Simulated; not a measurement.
**A trial form of La₃O**

Computed with an electronic-structure code, DFT PBE, scalar-relativistic, plane waves, PAW. Cutoff 420 eV, Gaussian smearing, Γ-centred meshes. Cell and atoms relax first on a coarse mesh and then on a finer one. In between, the cell is made exact in the group found at 0.06 Å. In metals the finer mesh still leaves noise of several meV/atom or more. The steps can't lower the symmetry of their start. No spin polarisation.

The cell of La₃O is invented: random cell by space group and Wyckoff sites (I4/mmm, No. 139). Lengths were set from tabulated atomic sizes, so they are only a guess.

```cif
data_structure
_symmetry_space_group_name_H-M 'P 1'
_symmetry_Int_Tables_number 1
_cell_length_a 5.0759
_cell_length_b 5.0759
_cell_length_c 5.0759
_cell_angle_alpha 110.757
_cell_angle_beta 110.757
_cell_angle_gamma 106.930
_cell_volume 100.53
loop_
_atom_site_label
_atom_site_type_symbol
_atom_site_fract_x
_atom_site_fract_y
_atom_site_fract_z
_atom_site_occupancy
La1 La 0.50000 0.00000 0.50000 1
La2 La 0.00000 0.50000 0.50000 1
La3 La 0.00000 0.00000 0.00000 1
O1 O 0.50000 0.50000 0.00000 1
```

The zero of energy is the elements' standard structures at the same level (O₂ as a molecule); no fitted shifts are applied.

Question: Describe the relaxed structure.

Answer: The symmetry goes from I4/mmm (No. 139) to Im-3m (No. 229). The volume per atom stays near 25.0 Å³. The shortest distance goes from 2.88 Å (La–O and La–La) to 2.92 Å (La–O and La–La). The end is written in a standard setting, so origin, axes and order of atoms can differ from the start's. Conventional cell: a = 5.850 Å. La is surrounded by 2 O at 2.92 Å, 4 La at 2.92 Å, 4 O at 4.14 Å and 8 La at 4.14 Å; around O lie 6 La at 2.92 Å.

```xyz
4
Lattice="-2.9250 2.9250 2.9250 2.9250 -2.9250 2.9250 2.9250 2.9250 -2.9250" Properties=species:S:1:pos:R:3 pbc="T T T"
La    2.9250    0.0000    0.0000
La    0.0000    2.9250    0.0000
La    0.0000    0.0000    2.9250
O     0.0000    0.0000    0.0000
```

Question: Give its energy and gap.

Answer: The energy over the elements is −0.23 eV/atom. The gap on the 12×12×12 mesh of the 4-atom cell is 0 eV (a metal).

The last run used Gaussian smearing of 0.10 eV. An odd number of electrons in the primitive cell allows no gap without spin; a larger cell or a magnetic state could open one. The cell is a metal run without spin; a magnetic state may lie lower. A structure relaxed within its symmetry needn't be a true minimum. In all, the 3 runs took 43 s on 1 thread of Intel(R) Xeon(R) 6975P-C (Granite Rapids) (shared host). Another cell of La3O relaxed alike, in P6_3/mcm, lies 1.05 eV/atom lower, so this cell isn't the stable form at this level.
